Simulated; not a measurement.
# ZnSiAs2: the cell at several levels of theory

Cell and atoms of ZnSiAs2 in the database structure are relaxed in turn with PBE and r2SCAN.

Program: an electronic-structure code. PAW datasets, plane waves, zero pressure. Calculated at 0 K for a non-magnetic cell.

## (1) The system as given

It is tetragonal, I-42d (No. 122); conventional cell a = 5.607 Å, c = 10.939 Å, 21.49 Å³ an atom. Around Zn lie 4 As at 2.45 Å; around Si lie 4 As at 2.37 Å; around As lie 2 Si at 2.37 Å and 2 Zn at 2.45 Å.

As a file:

```cif
data_structure
_symmetry_space_group_name_H-M 'I-42d'
_symmetry_Int_Tables_number 122
_cell_length_a 5.6070
_cell_length_b 5.6070
_cell_length_c 10.9387
_cell_angle_alpha 90.000
_cell_angle_beta 90.000
_cell_angle_gamma 90.000
_cell_volume 343.89
loop_
_atom_site_label
_atom_site_type_symbol
_atom_site_symmetry_multiplicity
_atom_site_Wyckoff_symbol
_atom_site_fract_x
_atom_site_fract_y
_atom_site_fract_z
_atom_site_occupancy
Zn1 Zn 4 a 0.00000 0.00000 0.00000 1
Si1 Si 4 b 0.50000 0.50000 0.00000 1
As1 As 8 d 0.73721 0.75000 0.12500 1
```

## (2) Relaxing with PBE

The input, input.yaml:

```yaml
crystal:
  lattice:
    - [-2.8034814401, 2.8034814401, 5.4693400406]
    - [2.8034814401, -2.8034814401, 5.4693400406]
    - [2.8034814401, 2.8034814401, -5.4693400406]
  atoms:
    - { symbol: Zn, position: [0.0, 0.0, 0.0] }
    - { symbol: Zn, position: [0.75, 0.25, 0.5] }
    - { symbol: Si, position: [0.5, 0.5, 0.0] }
    - { symbol: Si, position: [0.25, 0.75, 0.5] }
    - { symbol: As, position: [0.875, 0.86220828, 0.48720828] }
    - { symbol: As, position: [0.13779172, 0.625, 0.01279172] }
    - { symbol: As, position: [0.61220828, 0.125, 0.98720828] }
    - { symbol: As, position: [0.375, 0.38779172, 0.51279172] }
kpoints:
  mp_grid: { grid: [6, 6, 6] }
hamiltonian:
  xc: pbe
scf:
  occupations: { method: fermi_dirac, width: 0.02 }
relax:
  f_tol: 0.005
  cell: {}
output:
  write_density: true
  write_potential: true
  elf: true
  volumetric_format: npy
```

The run is started by

```
> dft run input.yaml --threads 4 --pin off --max-ram 5529MiB --backend cpu --events-out ev --progress --plain --runs-dir out
```

Further steps of the session: r2SCAN: cell and atoms.

Before running it: what results should come out? Wanted: for each run, a; c; volume; space group; SCF geometries.

**Answer**, as computed:

| level | a (Å) | c (Å) | volume (Å³/atom) | space group | SCF geometries |
| --- | --- | --- | --- | --- | --- |
| PBE | 5.668 | 11.045 | 22.179 | I-42d | 4 |
| r2SCAN | 5.604 | 10.930 | 21.456 | I-42d | 4 |

What this shows: The first relaxation changed the volume by +3.2 % from the start. The volume runs from r2SCAN (least) to PBE (most), a spread of 3.4 %, or 1.1 % in length if all axes shared it alike. A measured a is 5.606 Å (300 K; a printed reference work, data compilation, original work of 1975); the misses are PBE +1.1 %, r2SCAN -0.0 %. A measured c is 10.886 Å (300 K; a printed reference work, data compilation, original work of 1975); the misses are PBE +1.5 %, r2SCAN +0.4 %. The calculation is for a static lattice, without the thermal expansion and zero-point motion that a measured cell holds.

**Sources of the measured values.**

From a printed reference work, data compilation, original work of 1975, for a bulk crystal of ZnSiAs2 at 300 K: lattice constant a 5.606 ± 0.005 Å; lattice constant c 10.886 ± 0.005 Å.

Wall time of the runs with 8 atoms in the input: PBE relaxation, 25 s; r2SCAN relaxation, 51 s. They ran on 4 threads of Arm Neoverse V2. This isn't a like-for-like benchmark. The hosts were shared, and the program was a development build.
